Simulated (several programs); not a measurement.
**Many methods on one cell: CuCl (wurtzite)**

CuCl built on the wurtzite prototype, relaxed with r2SCAN in the unnamed code, was computed with several methods. It is hexagonal, P6_3mc (No. 186); a = 3.763 Å, c = 6.269 Å in the conventional setting, 19.22 Å³ an atom. Cu is surrounded by 4 Cl at 2.30–2.33 Å; Cl is surrounded by 4 Cu at 2.30–2.33 Å. No spin polarisation and no zero-point or thermal motion; the cell was built from a prototype and may be hypothetical.

```yaml
crystal:
  lattice:
    - [3.76305, 0.00000, 0.00000]
    - [-1.88152, 3.25890, 0.00000]
    - [0.00000, 0.00000, 6.26916]
  atoms:
    - { symbol: Cu, position: [0.33333, 0.66667, 0.00412] }
    - { symbol: Cu, position: [0.66667, 0.33333, 0.50412] }
    - { symbol: Cl, position: [0.33333, 0.66667, 0.37088] }
    - { symbol: Cl, position: [0.66667, 0.33333, 0.87088] }
```

Gaps and times are for a single point on this cell; volume and bulk modulus come from each method's own relaxation or energy curve at fixed shape, which is too stiff where a cell has free coordinates or axes. Times are rough, from shared hosts (Arm Neoverse V1), and each method has its own mesh and cell size. A dagger marks a closed or tiny gap in a crystal that DFT finds insulating: a failure of the method or a wrong SCF state. A double dagger marks a value from a curve with shape and coordinates held. A star marks a curve whose lowest point is an end point. PM6 (MOPAC), PM7 (MOPAC), GFN1-xTB (tblite), GFN2-xTB (tblite) treat a cluster of cells at its zone centre, which samples few k points: where these miss a band edge, the gap comes out too large for that reason alone. Gaps from k meshes are read at a limited set of points (mesh, symmetry points, PBE's band edges), so each method's own least gap may be somewhat smaller. xTB and the PM methods were fitted mostly to molecules, and can miss a solid's gap by electronvolts. Minimal bases can be far off for gaps. Times of the plane-wave rungs are withheld (a dash), since they come from other jobs, hosts and meshes; the meshes of hybrids and Hartree-Fock don't converge their gaps to the digits shown. GLLB-SC's gap includes the derivative discontinuity. d marks a direct gap, i an indirect one (no mark: not told apart), a dash a value that wasn't computed or didn't pass its checks.

```json
{"method": "PBEsol", "kind": "semilocal", "gap (eV)": "–", "own volume (Å³/atom)": "18.49", "bulk modulus (GPa)": "–", "atoms computed": "4", "processor time": "–"}
{"method": "light PBE (260 eV, its own mesh)", "kind": "light plane-wave", "gap (eV)": "0.89 d", "own volume (Å³/atom)": "–", "bulk modulus (GPa)": "–", "atoms computed": "4", "processor time": "2.8 s"}
{"method": "GFN1-xTB (tblite)", "kind": "tight binding", "gap (eV)": "1.84", "own volume (Å³/atom)": "20.97*‡", "bulk modulus (GPa)": "–", "atoms computed": "cluster", "processor time": "–"}
{"method": "PBE/single zeta (GPAW)", "kind": "small basis", "gap (eV)": "overlap 0.02†", "own volume (Å³/atom)": "–", "bulk modulus (GPa)": "–", "atoms computed": "4", "processor time": "–"}
{"method": "GFN2-xTB (tblite)", "kind": "tight binding", "gap (eV)": "2.65", "own volume (Å³/atom)": "18.61‡", "bulk modulus (GPa)": "59‡", "atoms computed": "cluster", "processor time": "–"}
{"method": "PBE/SZV (CP2K)", "kind": "small basis", "gap (eV)": "0.00†", "own volume (Å³/atom)": "–", "bulk modulus (GPa)": "–", "atoms computed": "4", "processor time": "–"}
{"method": "LDA", "kind": "semilocal", "gap (eV)": "0.49 d", "own volume (Å³/atom)": "17.64", "bulk modulus (GPa)": "–", "atoms computed": "4", "processor time": "–"}
{"method": "PBE", "kind": "semilocal", "gap (eV)": "0.64 d", "own volume (Å³/atom)": "19.96", "bulk modulus (GPa)": "48‡", "atoms computed": "4", "processor time": "–"}
{"method": "PM6 (MOPAC)", "kind": "semi-empirical", "gap (eV)": "3.02", "own volume (Å³/atom)": "–", "bulk modulus (GPa)": "–", "atoms computed": "cluster", "processor time": "–"}
{"method": "r2SCAN", "kind": "semilocal", "gap (eV)": "1.01 d", "own volume (Å³/atom)": "19.22", "bulk modulus (GPa)": "57‡", "atoms computed": "4", "processor time": "–"}
{"method": "GLLB-SC (GPAW)", "kind": "model potential", "gap (eV)": "2.59", "own volume (Å³/atom)": "–", "bulk modulus (GPa)": "–", "atoms computed": "4", "processor time": "–"}
{"method": "PBE/DZVP (CP2K)", "kind": "small basis", "gap (eV)": "0.58 d", "own volume (Å³/atom)": "20.37‡", "bulk modulus (GPa)": "45‡", "atoms computed": "4", "processor time": "–"}
{"method": "PM7 (MOPAC)", "kind": "semi-empirical", "gap (eV)": "1.49", "own volume (Å³/atom)": "20.50‡", "bulk modulus (GPa)": "21‡", "atoms computed": "cluster", "processor time": "–"}
{"method": "LC-ωPBE", "kind": "hybrid", "gap (eV)": "7.62 d", "own volume (Å³/atom)": "–", "bulk modulus (GPa)": "–", "atoms computed": "4", "processor time": "–"}
{"method": "PBE0", "kind": "hybrid", "gap (eV)": "3.17 d", "own volume (Å³/atom)": "–", "bulk modulus (GPa)": "–", "atoms computed": "4", "processor time": "–"}
{"method": "HSE06", "kind": "hybrid", "gap (eV)": "2.45 d", "own volume (Å³/atom)": "20.24", "bulk modulus (GPa)": "–", "atoms computed": "4", "processor time": "–"}
{"method": "r2SCAN0", "kind": "hybrid", "gap (eV)": "3.43 d", "own volume (Å³/atom)": "–", "bulk modulus (GPa)": "–", "atoms computed": "4", "processor time": "–"}
```

Against HSE06 (2.45 eV) and with closed or daggered gaps left aside, the nearest gap at the points sampled is that of GLLB-SC (GPAW) (+0.14 eV) and the farthest that of LC-ωPBE (+5.17 eV). HSE06 is only a yardstick of convenience, and nearness to it can be luck.

Volumes against r2SCAN's: PBEsol -3.8 %, LDA -8.2 %, PBE +3.8 %, HSE06 +5.3 %.
